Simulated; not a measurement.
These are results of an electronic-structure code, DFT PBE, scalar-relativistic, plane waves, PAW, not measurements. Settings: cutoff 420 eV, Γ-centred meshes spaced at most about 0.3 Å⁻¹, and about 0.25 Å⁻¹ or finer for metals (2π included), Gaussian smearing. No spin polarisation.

These are static total energies at zero pressure.

Two relaxed structures of Si2Sb2Se:

A.

Space group P6/mmm (No. 191). a = 4.978 Å, b = 4.978 Å, c = 5.608 Å, α = 90.00°, β = 90.00°, γ = 120.00°
| atom | site | symmetry | x | y | z |
| --- | --- | --- | --- | --- | --- |
| Si | 2c | -6m2 | 0.3333 | 0.6667 | 0.0000 |
| Sb | 2d | -6m2 | 0.3333 | 0.6667 | 0.5000 |
| Se | 1a | 6/mmm | 0.0000 | 0.0000 | 0.0000 |

B.

Space group P6/mmm (No. 191). a = 5.150 Å, b = 5.150 Å, c = 5.564 Å, α = 90.00°, β = 90.00°, γ = 120.00°
```tsv
atom	site	symmetry	x	y	z
Si	2d	-6m2	0.3333	0.6667	0.5000
Sb	2c	-6m2	0.3333	0.6667	0.0000
Se	1a	6/mmm	0.0000	0.0000	0.0000
```

Question: Which placement of the atoms is lower in energy, and by how much?

Answer: A is lower, by 236 meV/atom. The two share one framework of sites and differ in which element sits where. A has space group P6/mmm (No. 191), 24.1 Å³/atom and no gap on its mesh; B has space group P6/mmm (No. 191), 25.6 Å³/atom and no gap. Counting Sb or Si atoms around Se (for each partner element, those within 1.25 times its shortest distance or 1.15 times the sum of covalent radii, where it is the nearest in units of that sum or under 1.3; the shortest distance is added where it exceeds 1.18 times the sum of covalent radii), A has Se 6 from 2.9 Å and B has Se 6. A and B both hold Sb–Sb nets. The denser one is the lower, and pressure would at first widen the difference. Even the lower one lies +0.32 eV/atom against the reference forms of the elements (uncorrected), so neither is stable at this level. In A, Si is surrounded by 2 Sb at 2.80 Å, 3 Si at 2.87 Å and 3 Se at 2.87 Å; Sb is surrounded by 2 Si at 2.80 Å and 3 Sb at 2.87 Å; Se is surrounded by 6 Si at 2.87 Å. In B, Si is surrounded by 2 Sb at 2.78 Å and 3 Si at 2.97 Å; around Sb lie 2 Si at 2.78 Å, 3 Sb at 2.97 Å and 3 Se at 2.97 Å; around Se lie 6 Sb at 2.97 Å. Both come from invented guesses. The lowest form computed isn't among them: it has space group P-3m1 (No. 164), 22.7 Å³/atom and lies 109 meV/atom below the best shown.

Spin–orbit coupling, which can matter for Sb, is left out.
